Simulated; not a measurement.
# Structure relaxation of Cs2PdF6

Theory: DFT PBE, scalar-relativistic, plane waves, PAW. Cutoff 420 eV, Γ-centred k mesh, Gaussian smearing, collinear spin, first started from parallel moments.

Cs2PdF6 was placed on the sites of a reported Ti6Si2B cell (P-62m, No. 189), with Pd in place of B, Cs in place of Si, F in place of Ti, at a guessed volume.

```
CELL_PARAMETERS angstrom
7.58826 0.00000 0.00000
-3.79413 6.57163 0.00000
0.00000 0.00000 3.72380
ATOMIC_POSITIONS crystal
Cs 0.33333 0.66667 0.50000
Cs 0.66667 0.33333 0.50000
Pd 0.00000 0.00000 0.00000
F 0.59960 0.00000 0.00000
F 0.40040 0.40040 0.00000
F 0.00000 0.59960 0.00000
F 0.24180 0.00000 0.50000
F 0.75820 0.75820 0.50000
F 0.00000 0.24180 0.50000
```

Cell and atoms relax at zero pressure; the relaxation can't lower the symmetry of the start. After a coarse first stage the cell is made exact in the group found at 0.06 Å.

Energies over the elements count from the elements' standard structures at the same level (F₂ as a molecule), with no empirical corrections.

**Question.** Describe the relaxed structure.

**Answer.** It keeps P-62m (No. 189), but not the shape of the type it started on. Conventional cell: a = 7.116 Å, c = 3.857 Å. Around Cs lie 3 F at 2.93 Å and 6 F at 3.18 Å; around Pd lie 3 F at 2.09 Å and 6 F at 2.43 Å; around F on Wyckoff site f (3 atoms of the primitive cell) lie 1 Pd at 2.09 Å; F on Wyckoff site g (3 atoms of the primitive cell) has 2 Pd at 2.43 Å, 6 F at 2.55–2.68 Å and 2 Cs at 2.93 Å.

```cif
data_structure
_symmetry_space_group_name_H-M 'P-62m'
_symmetry_Int_Tables_number 189
_cell_length_a 7.1156
_cell_length_b 7.1156
_cell_length_c 3.8572
_cell_angle_alpha 90.000
_cell_angle_beta 90.000
_cell_angle_gamma 120.000
_cell_volume 169.13
loop_
_atom_site_label
_atom_site_type_symbol
_atom_site_symmetry_multiplicity
_atom_site_Wyckoff_symbol
_atom_site_fract_x
_atom_site_fract_y
_atom_site_fract_z
_atom_site_occupancy
Cs1 Cs 2 d 0.33333 0.66667 0.50000 1
Pd1 Pd 1 a 0.00000 0.00000 0.00000 1
F1 F 3 f 0.70671 0.00000 0.00000 1
F2 F 3 g 0.20707 0.00000 0.50000 1
```

**Question.** What are its volume, energy, gap and moment?

**Answer.** The volume per atom is 18.79 Å³ and the density is 4.77 g/cm³. The energy over the elements is -1.57 eV/atom. The gap on the 6×6×10 mesh is 0 eV (a metal) and the net moment per atom is 0.44 μB. The largest site moment is 1.80 μB.

The final run used a 6×6×10 mesh on its 9-atom cell and 0.10 eV smearing. For metals, differences of a few meV/atom aren't resolved. Symmetry constrained the relaxation, so the result can be a saddle point. The steps took about 18 core-minutes in all.